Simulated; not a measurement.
input.yaml

```yaml
crystal:
  lattice:
    - [0.0, 2.8780170575, 2.8780170575]
    - [2.8780170575, 0.0, 2.8780170575]
    - [2.8780170575, 2.8780170575, 0.0]
  atoms:
    - { symbol: Ti, position: [0.125, 0.125, 0.125], spin: 1.0 }
    - { symbol: Ti, position: [0.875, 0.875, 0.875], spin: 1.0 }
hamiltonian:
  xc: pbe
  pseudopotentials:
    kind: paw
    paw:
      Ti: "pseudopotentials/Ti.paw"
basis:
  ecutwfc: 420
  fft_grid_basis: typed
kpoints:
  mp_grid: { grid: [10, 10, 10], shift: [0, 0, 0] }
magnetization:
  spin_polarized: true
scf:
  occupations: { method: fermi_dirac, width: 0.05 }
relax:
  max_steps: 60
  f_tol: 0.01
  cell: {}
```

Terminal output

```
Engine: dft, aarch64-unknown-linux-gnu
Pseudopotentials: kind: paw
Pseudopotential: Ti, paw, valence charge 12, recommended cutoff 420 eV (normal) 
Functional definition: PBE
  parameter kappa = 0.804
  parameter beta = 0.06672455060314922
  exchange = pbe_x(kappa = kappa, mu = beta*pi^2/3)
  correlation = pbe_c(beta = beta)
Crystal: 2 atoms, lattice volume = 47.677 Å³
Basis set: ecut = 420 eV, 941 PW (Γ), exchange–correlation on 60×60×60 points (8 copies of the dense FFT grid, shifted against one another)
Bands: 17, of which v1, the nominal top of the filled ones, is band 12 counted from 1 (11 counted from 0)
Symmetry: 48 space group operations
Space group: Fd-3m (ITA 227), of the structure as read, at distance tolerance 3.6e-5 Å
Magnetic group: BNS 227.128 (UNI 1630), of the structure as read, at distance tolerance 3.6e-5 Å
k-points: 47 of 1000
Non-local potential: Ti, projectors of the file, l = 0: 3, l = 1: 2, l = 2: 3, l = 3: 1
PAW form: soft (Blöchl's): semilocal exchange-correlation on the pseudo side does not see the compensation charge
PAW one-centre angular grid: Ti, 590 points (default); XC on 64 Gauss nodes
Initial density: superposition of atomic densities (chi_scale 0.1, normalization cell)
Starting moments: Σ|m| = 2 μB on 2 of 2 sites
Initial wavefunctions: pseudopotential atomic-orbital guess
Functional: x = pbe(κ = 0.804, μ = 0.2195149727645171), c = pbe(β = 0.06672455060314922)
iter 1 solved again at ethr=2.51e-4 eV; its pass at ethr=3.10e-3 eV (dr2=6.02e-2 eV) is discarded
SCF iter   1: F=—  HF=-4993.543805 eV  |F-HF|=—  |Δ(HF+E_count)|=         —  Δρ=1.33e-2 (↑1.33e-2 ↓7.12e-3)  dr2=6.16e-2  dr2_m=3.66e-2  M=2.020 μB ∫|m|=2.027 μB  β_m=0.30  ethr=2.51e-4  ⟨swp⟩=1.0  Hψ=8769  notcnv=0
Mixer restart at iter 1: flushing history
spin=Collinear: Kerker preconditioning applied to the charge; magnetization (m = ρ↑ − ρ↓) channel mixes plain (no charge-response kernel on spin).
SCF iter   2: F=—  HF=-4994.060618 eV  |F-HF|=—  |Δ(HF+E_count)|=         —  Δρ=1.34e-2 (↑1.34e-2 ↓5.58e-3)  dr2=8.22e-2  dr2_m=3.23e-2  M=2.322 μB ∫|m|=2.331 μB  β_m=0.30  ethr=2.51e-4  ⟨swp⟩=2.0  Hψ=1976  notcnv=0
Mixer restart at iter 2: flushing history
SCF iter   3: F=—  HF=-4994.408752 eV  |F-HF|=—  |Δ(HF+E_count)|=   3.48e-1  Δρ=1.49e-2 (↑1.49e-2 ↓7.04e-3)  dr2=8.86e-2  dr2_m=4.64e-2  M=2.576 μB ∫|m|=2.586 μB  β_m=0.52  ethr=2.51e-4  ⟨swp⟩=2.0  Hψ=2084  notcnv=0
...
SCF iter   2: F=—  HF=-4995.047652 eV  |F-HF|=—  |Δ(HF+E_count)|=   1.39e-7  Δρ=5.25e-7 (↑4.02e-7 ↓5.25e-7)  dr2=9.20e-11  dr2_m=4.18e-11  M=4.564 μB ∫|m|=4.578 μB  β_m=0.53  ethr=1.33e-12  ⟨swp⟩=2.7  Hψ=3100  notcnv=0
SCF iter   3: F=—  HF=-4995.047652 eV  |F-HF|=—  |Δ(HF+E_count)|=  1.64e-11  Δρ=2.60e-7 (↑1.46e-7 ↓2.60e-7)  dr2=1.48e-11  dr2_m=8.76e-12  M=4.564 μB ∫|m|=4.578 μB  β_m=0.56  ethr=1.00e-12  ⟨swp⟩=2.0  Hψ=1951  notcnv=0
SCF iter   4: F=—  HF=-4995.047652 eV  |F-HF|=—  |Δ(HF+E_count)|=  1.04e-10  Δρ=5.27e-8 (↑5.27e-8 ↓4.87e-8)  dr2=2.20e-12  dr2_m=6.65e-13  M=4.564 μB ∫|m|=4.578 μB  β_m=0.78  ethr=1.00e-12  ⟨swp⟩=1.0  Hψ=1598  notcnv=0
SCF iter   5: F=-4995.047652 eV  HF=-4995.047652 eV  |F-HF|=3.64e-12  |Δ(HF+E_count)|=  3.18e-11  Δρ=1.57e-8 (↑1.54e-8 ↓1.57e-8)  dr2=3.65e-13  dr2_m=4.43e-14  M=4.564 μB ∫|m|=4.578 μB  ethr=1.00e-12  ⟨swp⟩=3.1  Hψ=5656  notcnv=0
SCF 7 converged in 5 iterations: F = -4995.047652 eV  dr2 = 3.65e-13
relax step   7: F+E_penalty+E_count = -4995.04765236 eV  Δ(F+E_penalty+E_count) = -1.242e-5 eV  max|allowed force component| = 1.665e-16 eV/Å  Δτ_max = 0.0000 Å  P = +0.004 GPa  Ω = 54.845 Å³  stress off target by 3.56e-3 GPa  SCF on the basis re-selected at this cell (its energy is not comparable with the rows above)  (5 SCF iters)
basis re-selected at this cell: Δ(F+E_penalty+E_count) = -1.242e-5 eV, ΔP = -0.001 GPa vs the last step (what re-selecting the basis moved, of the pressure what is left beyond the Pulay correction that the steps carried, after the strain that the cell walked since its last selection, with what the two solves' SCF thresholds leave and, on support functions, any second-order correction that the steps lacked; it is no measure of the basis error at this ecutwfc). This SCF's stress stands 3.56e-3 GPa from its target on what of the cell is left free (relax.cell.stress_tol is 5.00e-2 GPa) and its largest allowed force component is 1.67e-16 eV/Å (relax.f_tol is 1.00e-2 eV/Å): within both
SCF converged after 5 iterations
Magnetization: 4.5644 μB (14.2822 up, 9.7178 down)
Absolute magnetization: 4.5776 μB (∫|ρ↑−ρ↓|, with the PAW one-centre terms)
Spin contamination: 0.0226 ħ² per cell (⟨S²⟩ above its minimum at these occupations)
Per-site moments (μB) at R_I (Å): [(1.6477246716214309, 1.0772646224894018), (1.647724671621431, 1.0772646224894018)]
Free energy (F): -4995.047652 eV
Harris-Foulkes:  -4995.047652 eV  (|F-HF|=3.64e-12)
Internal energy: -4995.019458 eV  (E = F + TS)
E sigma→0 (E₀):  -4995.033555 eV
Entropy (-TS):   -0.028194 eV (-14.097 meV/atom)
Fermi energy:    7.146917 eV
--- Per-component energies (eV) ---
  E_band       = -454.535904
  E_kinetic    = 545.521502
  E_local      = -2406.938141  (includes V_loc(G=0)·N_el)
  E_nonlocal   = 24.603656
  E_hartree    = 985.405970
  E_xc         = -191.856995
  E_vxc        = -239.803942  (∫ρ·V_xc dr)
  E_paw        = -2099.729282  (= ΣΔE_a)
  E_vpaw       = -348.731200  (= ΣTr[D̂ρ^β])
  E_aug_tail   = 0.000248  (compensation charges beyond the density's cutoff)
  E_ewald      = -1852.026416
  E_smearing   = -0.028194  (= −TS)
  E_closure    = 0.000000  (closes the sum)
  Σ components = -4995.047652   (vs F -4995.047652, Δ=0.00e0)
--- Forces (eV/Å), atoms counted from 1 ---
  atom   1  Ti    -0.00000000    -0.00000000    -0.00000000
  atom   2  Ti     0.00000000    -0.00000000     0.00000000
  max |Σ_I F_I| component: 3.24e-17 eV/Å
--- Stress (GPa, compression-positive) ---
        0.003563       0.000000       0.000000
        0.000000       0.003563      -0.000000
        0.000000      -0.000000       0.003563
  P = ⅓ Tr σ = 0.0036 GPa (0.036 kbar)
--- Relaxed structure (5 steps of the walk, 5 accepted, 2 SCFs on fresh bases) ---
  F+E_penalty+E_count = -4995.04765236 eV   max|allowed force component| = 1.665e-16 eV/Å   (the final SCF, on the basis selected at the relaxed cell)
  cell:  # Å, volume = 54.8445 Å³
    - [-1.0190744065791185e-34, 3.01555888379499, 3.01555888379499]
    - [3.01555888379499, 1.8789184371302486e-33, 3.01555888379499]
    - [3.01555888379499, 3.01555888379499, 3.4011608319578064e-33]
  atoms:
    - { symbol: Ti, position: [0.125, 0.125, 0.125] }
    - { symbol: Ti, position: [0.8749999999999999, 0.8749999999999999, 0.8749999999999999] }
```

Cost: a run of the PBE relaxation behind this (2 atoms in its input) needed 18 s (wall time) on 2 threads of Arm Neoverse V1, with a peak memory of 0.39 GiB. The command was `dft run input.yaml --threads 2 --pin off --max-ram 6144MiB --backend cpu --events-out ev --progress --plain --runs-dir out`. The host was shared with other jobs. The program was a development build.
